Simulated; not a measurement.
The calculation used an electronic-structure code, DFT PBE, scalar-relativistic, plane waves, PAW, and for the lanthanide a 4f-in-core norm-conserving potential. All cells share a 690 eV cutoff and Γ-centred k meshes spaced about 0.3 Å⁻¹ or finer (0.25 for metals, 2π included). No spin polarisation.

These relaxed cells of SmZn both derive from the bcc lattice, more or less distorted, and differ in how Sm and Zn are arranged on its sites.

Cell 1.

```xyz
4
Lattice="3.8601 0.0000 0.0000 0.0000 3.8601 0.0000 0.0000 0.0000 6.7184" Properties=species:S:1:pos:R:3 pbc="T T T"
Sm    1.9301    0.0000    1.1366
Sm    0.0000    1.9301    5.5819
Zn    1.9301    0.0000    4.1686
Zn    0.0000    1.9301    2.5498
```

Cell 2.

```xyz
2
Lattice="3.6250 0.0000 0.0000 0.0000 3.6250 0.0000 0.0000 0.0000 3.6250" Properties=species:S:1:pos:R:3 pbc="T T T"
Sm    1.8125    1.8125    1.8125
Zn    0.0000    0.0000    0.0000
```

Question: Which of the two orders is favoured, and by what margin per atom?

Answer: Cell 2 (Pm-3m) is lower; cell 1 (P4/nmm) lies 212 meV/atom higher. Cell 2, 23.8 Å³/atom, no gap on its mesh: Sm has 8 Zn at 3.14 Å and 6 Sm at 3.62 Å; around Zn lie 8 Sm at 3.14 Å and 6 Zn at 3.62 Å. Cell 1, 25.0 Å³/atom, no gap on its mesh: around Sm lie 5 Zn at 3.03–3.07 Å, 4 Sm at 3.55 Å, 1 Zn at 3.69 Å and 4 Sm at 3.86 Å; Zn has 5 Sm at 3.03–3.07 Å, 4 Zn at 3.17 Å, 1 Sm at 3.69 Å and 4 Zn at 3.86 Å.

With atoms moved at random, cell 2 came back. Cell 1 had no clear such test and can be a saddle point. Other orderings may lie lower.

The lanthanide is trivalent by construction, without f bands, f moments or other valences.

Wall time of the runs, where recorded: PBE phonon run, 2.1 min on 3 threads; PBE cell relaxation (2 runs, 2 to 4 atoms), 3.5 to 11 min each on one thread. They ran on Intel Xeon at 2.5 GHz (Skylake/Cascade Lake). Launch command of the longest: `dft run input.yaml --threads 1 --pin off --max-ram 2816MiB --backend cpu --events-out ev --progress --plain --runs-dir out`. Each time covers all that its run computed. The hosts were shared, so the times are rough. The program was a development build.
